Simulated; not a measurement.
All numbers below come from DFT PBE, scalar-relativistic, plane waves, PAW, and for the lanthanide a 4f-in-core norm-conserving potential. Settings: cutoff 630 eV, Γ-centred meshes spaced at most about 0.3 Å⁻¹, and about 0.25 Å⁻¹ or finer for metals (2π included), Gaussian smearing. No spin polarisation.

The zero of energy is the elements' standard structures at the same level (H₂ as a molecule); no fitted shifts are applied.

All energies are static (0 K, no zero-point motion). The comparison covers the computed candidates alone. With hydrogen, zero-point motion can shift formation energies by some tens of meV/atom.

A search for Dy2H gave 4 distinct relaxed structures. Coordination counts H atoms around Dy (those within 1.25 times the shortest such distance or 1.15 times the sum of covalent radii; a slash parts the counts of unlike sites). Cells relaxed within their symmetry can be saddle points.

Problem. What is the best candidate for Dy2H?

Solution. The one with space group P-4m2 (No. 115), reached from: random cell. It has a = 3.616 Å, c = 5.217 Å, 22.7 Å³/atom, no gap on the mesh. Dy is surrounded by 2 H at 2.18 Å and 12 Dy at 3.54–3.77 Å; H has 4 Dy at 2.18 Å. Its energy over the elements is −0.26 eV/atom. Whether it is stable depends on the other phases of the system, which aren't compared here. An observed structure of this formula, if there is one, may be missing.

```yaml
crystal:
  lattice:
    - [3.61593, 0.00000, 0.00000]
    - [0.00000, 3.61593, 0.00000]
    - [0.00000, 0.00000, 5.21727]
  atoms:
    - { symbol: Dy, position: [0.00000, 0.50000, 0.76496] }
    - { symbol: Dy, position: [0.50000, 0.00000, 0.23504] }
    - { symbol: H, position: [0.00000, 0.00000, 0.00000] }
```

Problem. How much higher is the P6_3/mmc structure with 22.2 Å³/atom and coordination Dy 2/3 (reached from: random cell)?

Solution. 15 meV/atom. It has no gap on its mesh.

Problem. How much higher is the P4_2/mnm structure with 21.2 Å³/atom and coordination Dy 3 (reached from: Zr2N type (P4_2/mnm))?

Solution. 76 meV/atom. It has the anti-rutile type. It has no gap on its mesh.

Some candidate types were left out of the draw beforehand, so a known form may be missing.

The lanthanide is trivalent by construction, without f bands, f moments or other valences. The reference runs of the other elements, and any phases without the lanthanide, used 420 eV, which shifts energies against them by under 10 meV/atom. The lanthanide's reference is the lowest of its hcp, dhcp and fcc cells.
